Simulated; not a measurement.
Method: DFT PBE, scalar-relativistic, plane waves, PAW. All cells share a 420 eV cutoff and Γ-centred k meshes spaced about 0.3 Å⁻¹ or finer (0.25 for metals, 2π included). No spin polarisation.

All energies are static (0 K, no zero-point motion).

Compare these two cells of Si4Ge2Ru, each relaxed at this level.

A.

```yaml
crystal:
  lattice:
    - [3.91251, -2.84211, 0.00000]
    - [3.91251, 2.84211, 0.00000]
    - [0.00000, 0.00000, 9.93937]
  atoms:
    - { symbol: Si, position: [0.03774, 0.96226, 0.38081] }
    - { symbol: Si, position: [0.03774, 0.96226, 0.11919] }
    - { symbol: Si, position: [0.96226, 0.03774, 0.61919] }
    - { symbol: Si, position: [0.96226, 0.03774, 0.88081] }
    - { symbol: Si, position: [0.42120, 0.95620, 0.75000] }
    - { symbol: Si, position: [0.04380, 0.57880, 0.75000] }
    - { symbol: Si, position: [0.95620, 0.42120, 0.25000] }
    - { symbol: Si, position: [0.57880, 0.04380, 0.25000] }
    - { symbol: Ge, position: [0.67783, 0.67783, 0.50000] }
    - { symbol: Ge, position: [0.67783, 0.67783, 0.00000] }
    - { symbol: Ge, position: [0.32217, 0.32217, 0.50000] }
    - { symbol: Ge, position: [0.32217, 0.32217, 0.00000] }
    - { symbol: Ru, position: [0.39905, 0.60094, 0.25000] }
    - { symbol: Ru, position: [0.60094, 0.39905, 0.75000] }
```

B.

```yaml
crystal:
  lattice:
    - [3.99284, -3.96999, 0.00000]
    - [3.99284, 3.96999, 0.00000]
    - [0.00000, 0.00000, 7.23674]
  atoms:
    - { symbol: Si, position: [0.47532, 0.05850, 0.75000] }
    - { symbol: Si, position: [0.94150, 0.52468, 0.75000] }
    - { symbol: Si, position: [0.05850, 0.47532, 0.25000] }
    - { symbol: Si, position: [0.52468, 0.94150, 0.25000] }
    - { symbol: Si, position: [0.66160, 0.66160, 0.50000] }
    - { symbol: Si, position: [0.66160, 0.66160, 0.00000] }
    - { symbol: Si, position: [0.33840, 0.33840, 0.50000] }
    - { symbol: Si, position: [0.33840, 0.33840, 0.00000] }
    - { symbol: Ge, position: [0.16035, 0.83965, 0.47304] }
    - { symbol: Ge, position: [0.16035, 0.83965, 0.02696] }
    - { symbol: Ge, position: [0.83965, 0.16035, 0.52696] }
    - { symbol: Ge, position: [0.83965, 0.16035, 0.97304] }
    - { symbol: Ru, position: [0.64517, 0.35483, 0.25000] }
    - { symbol: Ru, position: [0.35483, 0.64517, 0.75000] }
```

Question: Which would you expect to be lower, and how large is the difference?

Answer: B is lower, by 85 meV/atom. A has space group Cmcm (No. 63), 15.8 Å³/atom and no gap on its mesh; B has space group Cmcm (No. 63), 16.4 Å³/atom and no gap. Counting Ge or Si atoms around Ru (for each partner element, those within 1.25 times its shortest distance or 1.15 times the sum of covalent radii, where it is the nearest in units of that sum or under 1.3), A has Ru 10 and B has Ru 8. A holds Si–Si chains (shortest 2.41 Å); B holds Si–Si chains (shortest 2.52 Å) and Ge–Ge pairs (shortest 2.58 Å). The lower one is the more open, so pressure narrows the difference. Even the lower one lies +0.05 eV/atom against the reference forms of the elements (uncorrected), so neither is stable at this level. In A, Si on its first site is surrounded by 4 Si at 2.41–2.60 Å, 1 Ru at 2.43 Å, 2 Ge at 2.79 Å, 2 Si at 3.05 Å, 2 Ge at 3.20 Å and 2 Ge at 3.56 Å; Ge has 1 Ge at 2.78 Å, 6 Si at 2.79–3.00 Å, 2 Ru at 2.91 Å, 2 Ge at 3.06 Å, 2 Si at 3.20 Å and 2 Si at 3.56 Å; Ru is surrounded by 6 Si at 2.43–2.56 Å and 4 Ge at 2.91 Å; 1 more site not described. In B, around Si on a site of symmetry m lie 1 Ru at 2.43 Å, 2 Si at 2.52 Å, 2 Ge at 2.68 Å, 2 Ge at 2.95 Å and 2 Si at 3.06 Å; around Ge lie 1 Ru at 2.53 Å, 1 Ge at 2.58 Å, 2 Si at 2.68 Å, 6 Si at 2.95–3.00 Å and 1 Ge at 3.23 Å; around Ru lie 6 Si at 2.43–2.50 Å and 2 Ge at 2.53 Å; 1 more site not described. Both come from trial cells of a structure search, whose lowest cell (P2_1/m, 16.1 Å³/atom) lies 31 meV/atom below the lower of the two.

Trial moments fell under 0.15 μB along the way in Cmcm; another start might hold them. With atoms moved at random, B (by 31 meV/atom) fell into a lower structure. A had no clear such test and can be a saddle point. Some types were kept out of the candidates beforehand, so the set may lack a known form.

Wall time of the runs, where recorded: PBE single point (2 runs, 14 atoms), 53 to 79 s each on one thread; PBE cell relaxation (3 runs, 14 atoms), 4.4 to 8.6 min each on one thread; PBE phonon run, 13 min on 3 threads. They ran on Arm Neoverse V2. Launch command of the longest: `dft run input.yaml --threads 3 --pin off --max-ram 7680MiB --backend cpu --events-out ev --progress --plain --runs-dir out`. The times give a sense of scale, and aren't a controlled comparison. The hosts were shared with other jobs. The program was a development build.
